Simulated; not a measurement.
Theory: DFT PBE, scalar-relativistic, plane waves, PAW. Settings: cutoff 420 eV, Γ-centred meshes spaced at most about 0.3 Å⁻¹, and about 0.25 Å⁻¹ or finer for metals (2π included), Gaussian smearing. No spin polarisation.

All energies are static (0 K, no zero-point motion).

Compare these two cells of GaCu3W, each relaxed at this level.

A.

```
CELL_PARAMETERS angstrom
8.46281 0.00000 0.00000
0.00000 1.90334 4.21924
0.00000 -1.90334 4.21924
ATOMIC_POSITIONS crystal
Ga 0.68263 0.30343 0.30343
Ga 0.31738 0.30343 0.30343
Cu 0.84496 0.89147 0.89147
Cu 0.15504 0.89147 0.89147
Cu 0.50000 0.72744 0.72744
Cu 0.00000 0.48309 0.48309
Cu 0.74801 0.59753 0.59753
Cu 0.25199 0.59753 0.59753
W 0.00000 0.18384 0.18384
W 0.50000 0.02345 0.02345
```

B.

```
CELL_PARAMETERS angstrom
-1.36149 1.36149 9.04174
1.36149 -1.36149 9.04174
1.36149 1.36149 -9.04174
ATOMIC_POSITIONS crystal
Ga 0.45736 0.45736 0.00000
Cu 0.64788 0.64788 0.00000
Cu 0.23907 0.23907 0.00000
Cu 0.05579 0.05579 0.00000
W 0.84301 0.84301 0.00000
```

Question: Which form is favoured at zero pressure, and by what margin per atom?

Answer: B is lower, by 260 meV/atom. A has space group Amm2 (No. 38), 13.6 Å³/atom and no gap on its mesh; B has space group I4mm (No. 107), 13.4 Å³/atom and no gap. Counting all near atoms (those within 1.25 times the shortest distance at each site; a plus sign parts nearer from farther groups; a slash parts the counts of unlike sites), A has Ga 11, Cu 9/10/11, W 3+10/15 and B has Ga 12, Cu 12, W 12. Even the lower one lies +0.12 eV/atom against the reference forms of the elements (uncorrected), so neither is stable at this level. Origin: A and B, each invented, then shaken at random and relaxed again.

Spin–orbit coupling, which can matter for W, is left out. Cells relaxed within their symmetry can be saddle points.
